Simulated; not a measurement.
Input and command of a calculation (plane waves; scalar-relativistic PAW potentials unless the input names others):

```yaml
crystal:
  lattice:
    - [6.0476455855, 0.0, 0.0]
    - [-3.0238227927, 5.2374147102, 0.0]
    - [0.0, 0.0, 3.8444311512]
  atoms:
    - { symbol: Ca, position: [0.0, 0.0, 0.0] }
    - { symbol: I, position: [0.3333333333, 0.6666666667, 0.5] }
    - { symbol: I, position: [0.6666666667, 0.3333333333, 0.5] }
basis:
  ecutwfc: 420
  ecutrho_ratio: 0
kpoints:
  mp_grid: { grid: [12, 12, 12] }
hamiltonian:
  xc: pbe
scf:
  occupations: { method: gaussian, width: 0.1 }
  max_iter: 75
output:
  forces: true
  eigenvalues: true
  stress: true
relax:
  adjacent_minimum: "off"
  f_tol: 0.01
  max_steps: 80
  cell: { stress_tol: 0.05 }
```

```bash
dft run input.yaml --threads 1 --pin off --max-ram 2560MiB --backend cpu --events-out ev --progress --plain --runs-dir out
```

Task: Will this input run?

Result: The program refuses it, because of a density cutoff too low for products of the waves, which reach up to 4 times the waves' cutoff (basis.ecutrho_ratio: not typed → 0). Without that key it is accepted.

Abridged log:
```
Error: invalid value for `basis.ecutrho_ratio`: must be in [1, 1024]; got 0
```